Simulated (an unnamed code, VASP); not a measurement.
# LiH: VASP beside the unnamed code

The input INCAR:

```
SYSTEM = LiH
ALGO = Normal ; EDIFF = 1E-7
EDIFFG = -0.04 ; ENCUT = 600
GGA = PE ; IBRION = 2
ISIF = 3 ; ISMEAR = 0
LASPH = .TRUE. ; LCHARG = .FALSE.
LREAL = .FALSE. ; LWAVE = .FALSE.
NELM = 100 ; NSW = 90
PREC = Accurate ; SIGMA = 0.1
```

File KPOINTS:

```
k-points
0
G
  6 6 6
  0 0 0
```

Contents of POSCAR:

```
LiH
1.0
    2.5892677400      0.0000000000      0.0000000000
    0.0000000000      2.5892677400      0.0000000000
    0.0000000000      0.0000000000      2.9172417500
Li H
1 1
Direct
    0.0000000000      0.0000000000      0.0000000000
    0.5000000000      0.5000000000      0.5000000000
```

Input for the unnamed code:

```yaml
crystal:
  lattice:
    - [2.58926774, 0.0, 0.0]
    - [0.0, 2.58926774, 0.0]
    - [0.0, 0.0, 2.91724175]
  atoms:
    - { symbol: Li, position: [0.0, 0.0, 0.0] }
    - { symbol: H, position: [0.5, 0.5, 0.5] }
basis:
  ecutwfc: 420
kpoints:
  mp_grid: { grid: [6, 6, 6] }
hamiltonian:
  xc: pbe
scf:
  occupations: { method: gaussian, width: 0.1 }
  lower_state_search: "off"
output:
  forces: true
  stress: true
  eigenvalues: true
relax:
  adjacent_minimum: "off"
  f_tol: 0.04
  max_steps: 70
  cell: { stress_tol: 0.4 }
```

Change from the starting cell: species swapped into the NbRu type (P4/mmm, No. 123).

Alike in both runs: task relaxation of cell and atoms; functional PBE; k mesh 6 × 6 × 6; occupations gaussian, width 0.1 eV; no spin polarisation.

|  | VASP | unnamed code |
| --- | --- | --- |
| version | VASP 6.6.1 | unnamed code |
| potentials or method | VASP PAW PBE potentials, release 64 (Li_sv, H) | scalar-relativistic, plane waves, PAW |
| plane-wave cutoff (eV) | 600 | 420 |
| valence electrons in the cell | 4 | 4 |

```csv
,VASP,unnamed code,unnamed code less VASP
"gap on the k mesh at the Fermi level, each at its own relaxed structure (eV)",0.70,0.70,0.000
relaxed volume (Å³/atom),7.93,7.95,+0.023
relaxed cell length with the largest relative difference (Å),2.506,2.515,+0.0084
energy change over the relaxation (meV/atom),-83,-81,+2.1
```

Caveats: the cutoff is under 1.25 times the usual one of these potentials, so pressure, stress and relaxed cells hold a basis-set (Pulay) error (VASP); the volume moved by over 15 % (VASP). A k mesh can miss the band edges.

Run times:

- unnamed code: 1.7 s of wall time on 1 thread of an Intel Xeon 6975P-C (Granite Rapids), started by `dft run input.yaml --threads 1 --pin off --max-ram 2048MiB --backend cpu --events-out ev --progress --plain --runs-dir out`.

Each time is that of a single run on a host shared with other jobs, which can slow it. The unnamed code's time covers its whole relaxation, of 6 steps. The unnamed code was a development build.
